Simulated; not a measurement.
**Harmonic thermodynamics of MoWS4**

Method: DFT PBE, scalar-relativistic, plane waves, PAW. Settings: 420 eV plane-wave cutoff, Γ-centred 12×12×2 mesh, fixed occupations. No spin polarisation. Phonons by linear response, acoustic sum rule imposed.

The cell, relaxed at this level:
```yaml
crystal:
  lattice:
    - [3.18651, 0.00000, 0.00000]
    - [-1.59326, 2.75960, 0.00000]
    - [0.00000, 0.00000, 14.79239]
  atoms:
    - { symbol: Mo, position: [0.33333, 0.66667, 0.00000] }
    - { symbol: W, position: [0.66667, 0.33333, 0.50000] }
    - { symbol: S, position: [0.33333, 0.66667, 0.39376] }
    - { symbol: S, position: [0.66667, 0.33333, 0.89439] }
    - { symbol: S, position: [0.33333, 0.66667, 0.60624] }
    - { symbol: S, position: [0.66667, 0.33333, 0.10561] }
```

The cell was found from a structure generator's guess, not taken from experiment. Spin–orbit coupling is left out, which matters for heavy elements. The q mesh is coarse, so values between its points are rough. Modes under 40 cm⁻¹ are poorly fixed. No dispersion correction is applied, so modes and constants that involve weak contacts between layers, chains or molecules come out too soft.

Force constants from linear response on a 3×3×1 q mesh, interpolated to a fine mesh.

Phonon density of states, in bins of 10 cm⁻¹:
(bin centre (cm⁻¹), share of modes (%)): (5, 0.1), (15, 0.3), (25, 0.4), (35, 0.5), (45, 0.6), (55, 0.7), (65, 0.8), (75, 1.0), (85, 1.1), (95, 1.3), (105, 1.6), (115, 1.9), (125, 2.6), (135, 4.4), (145, 2.5), (155, 2.4), (165, 3.7), (175, 3.0), (185, 0.5), (195, 0.4), (205, 0.6), (215, 1.2), (225, 1.7), (235, 0.0), (245, 0.0), (255, 0.0), (265, 0.0), (275, 0.5), (285, 1.8), (295, 3.2), (305, 3.3), (315, 4.4), (325, 5.4), (335, 9.7), (345, 6.8), (355, 7.9), (365, 5.6), (375, 2.7), (385, 3.9), (395, 7.3), (405, 2.5), (415, 0.6), (425, 0.4), (435, 0.3), (445, 0.3), (455, 0.2)

Task: Give the zero-point energy per atom.

Result: 51.8 meV.

Task: How large are the vibrational entropy and heat capacity at 300 K?

Result: S = 2.73 k_B and C_V = 2.55 k_B per atom, 85 % of the Dulong–Petit value.

Task: Tabulate them against temperature.

Result:
```tsv
T (K)	F_vib (meV/atom)	S (k_B/atom)	C_V (k_B/atom)
100	49.8	0.66	1.07
200	39.3	1.77	2.13
300	19.7	2.73	2.55
400	-7.2	3.49	2.73
500	-40.1	4.11	2.82
600	-77.8	4.63	2.88
700	-119.7	5.08	2.91
800	-165.1	5.47	2.93
900	-213.8	5.81	2.94
1000	-265.2	6.12	2.95
```

Time and hardware: the PBE phonon run behind this took 14 min of wall time on one thread of Intel Xeon 6975P-C (Granite Rapids), with a peak memory of 1.8 GiB. The command was `dft run input.yaml --threads 1 --pin off --max-ram 2560MiB --backend cpu --events-out ev --progress --plain --runs-dir out`. The host was shared, and the program was a development build.
